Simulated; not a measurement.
All numbers below come from DFT PBE, scalar-relativistic, plane waves, PAW. Settings: cutoff 420 eV, Γ-centred meshes spaced at most about 0.3 Å⁻¹, and about 0.25 Å⁻¹ or finer for metals (2π included), Gaussian smearing. No spin polarisation in the final relaxations.

These are static total energies at zero pressure.

Two forms of SnCl were relaxed alike.

A. Space group R-3m (No. 166), trigonal, a = 3.499 Å, c = 14.328 Å. Around Sn lie 6 Cl at 3.13 Å and 6 Sn at 3.50 Å; Cl has 6 Sn at 3.13 Å and 6 Cl at 3.50 Å.

B. Space group Fd-3m (No. 227), cubic, a = 7.343 Å. Sn has 4 Cl at 3.18 Å, 4 Sn at 3.18 Å and 6 Cl at 3.67 Å; around Cl lie 4 Cl at 3.18 Å, 4 Sn at 3.18 Å and 6 Sn at 3.67 Å.

Problem. Which is lower in energy, and by how much?

Solution. A is lower, by 259 meV/atom. A has space group R-3m (No. 166), 25.3 Å³/atom and no gap on its mesh; B has space group Fd-3m (No. 227), 24.7 Å³/atom and no gap. Counting Cl atoms around Sn (those within 1.25 times the shortest such distance or 1.15 times the sum of covalent radii; a plus sign parts nearer from farther groups; the shortest distance is added where it is long for a bond), A has Sn 6 from 3.1 Å and B has Sn 4+6 from 3.2 Å. Both come from invented guesses.

In R-3m an odd number of electrons in the primitive cell allows no gap without spin; a larger cell or a magnetic state could open one. Cells relaxed within their symmetry can be saddle points.

Of two of the runs behind this (PBE cell relaxation; inputs of 2 to 4 atoms), the shorter needed 26 s of wall time and the longer 78 s, on one thread of Arm Neoverse V2. Launch command: `dft run input.yaml --threads 1 --pin off --max-ram 2560MiB --backend cpu --events-out ev --progress --plain --runs-dir out`. The hosts were shared, so the times are rough. The program was a development build.
